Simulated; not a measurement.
Predict the output of the script below (the Python package of the program (0.2.0)).

`tepb.py`:
```python
from collections import Counter

import dft as az
import numpy as np
from tabulate import tabulate


def rocksalt(A, B, a):
    return (
        az.Lattice.fcc(a)
        .space_group(225)
        .atom(A, [0, 0, 0])
        .atom(B, [0.5, 0.5, 0.5])
        .primitive()
    )

A_FIRST, A_LAST = 6.46, 5.93


def run_phase(name, crystal):
    calc = (
        crystal.calculation()
        .functional("lda")
        .basis(520)
        .kpoints(spacing=0.3)
        .occupations("gaussian", width=0.01)
        .band_table()
    )
    calc = calc.relax(force_tolerance=0.01, cell=True)
    return calc.run(threads=1)


def volume_per_atom(outcome):
    return abs(np.linalg.det(outcome.lattice.cell_ang)) / len(outcome.lattice.sites)


def counts(outcome):
    return Counter(site.symbol for site in outcome.lattice.sites)


def gap_ev(outcome):
    # nan where the run reports no band edges: a metal, overlapping bands, or a gap that is small against the smearing
    edges = outcome.report.get("band_edges_ev")
    return edges[1] - edges[0] if edges else float("nan")


def main() -> None:
    phases = {}
    for k in range(4 + 1):
        a = A_FIRST + (A_LAST - A_FIRST) * k / 4
        cell = rocksalt("Te", "Pb", a).conventional().resolved()
        sites = [site.position for site in cell.sites if site.symbol == "Te"]
        for position in sites[:k]:
            cell = cell.substitution("S", at=position, replaces="Te")
        phases[f"Te{4 - k}S{k}"] = cell.resolved()

    done = {}
    for name, crystal in phases.items():
        done[name] = run_phase(name, crystal)
        print(f"{name}: {done[name].report['energy_sigma0_ev']:.4f} eV, {len(done[name].lattice.sites)} atoms")

    # mixing quantities against the straight line between the end members, both on this lattice
    x = {name: counts(o)["S"] / (counts(o)["Te"] + counts(o)["S"]) for name, o in done.items()}
    first, last = min(x, key=x.get), max(x, key=x.get)
    energy = {name: o.report["energy_sigma0_ev"] / len(o.lattice.sites) for name, o in done.items()}
    volume = {name: volume_per_atom(o) for name, o in done.items()}
    rows = []
    for name in sorted(done, key=x.get):
        line = lambda table: (1 - x[name]) * table[first] + x[name] * table[last]
        rows.append((name, x[name], 1000 * (energy[name] - line(energy)), volume[name], 100 * (volume[name] / line(volume) - 1), gap_ev(done[name])))
    print(tabulate(rows, headers=["cell", "x(S)", "E_mix (meV/atom)", "V (A^3/atom)", "excess V (%)", "gap (eV)"], floatfmt=".4f", tablefmt="plain"))
    xs, gaps = np.array([row[1] for row in rows]), np.array([row[5] for row in rows])
    bow = xs * (1 - xs)
    if np.isfinite(gaps).all():
        print("bowing parameter of these cells", round(float(bow @ ((1 - xs) * gaps[0] + xs * gaps[-1] - gaps) / (bow @ bow)), 2), "eV")


if __name__ == "__main__":
    main()
```

```console
$ python tepb.py
Te4S0: -73721.0563 eV, 8 atoms
Te3S1: -67763.2484 eV, 8 atoms
Te2S2: -61805.6979 eV, 8 atoms
Te1S3: -55848.4870 eV, 8 atoms
Te0S4: -49891.7356 eV, 8 atoms
cell      x(S)    E_mix (meV/atom)    V (A^3/atom)    excess V (%)    gap (eV)
Te4S0   0.0000              0.0000         32.4406          0.0000      0.5684
Te3S1   0.2500             59.7181         30.7453          0.5087      0.1008
Te2S2   0.5000             87.2579         28.9214          0.6356      0.1825
Te1S3   0.7500             72.3477         26.9623          0.2772      0.1802
Te0S4   1.0000              0.0000         25.0369          0.0000    nan
```

Caveats:
- Total energies depend on the potentials; only differences at equal settings carry meaning.
- The meshes are coarse for the metals among these phases, whose energies can be off by up to 40 meV an atom.
- Levels are Kohn-Sham eigenvalues on this mesh, without spin-orbit coupling.
- These are small ordered cells, with both end members on the same lattice, which need not be their own; they aren't random solutions. Differences under about 40 meV an atom lie within the error of mesh and functional.
- The cells are prototypes set up for this calculation and needn't exist.
- Wall time of the script: 5.1 min on 1 thread of Arm Neoverse V2, with other jobs on the host, peak memory 0.72 GiB.
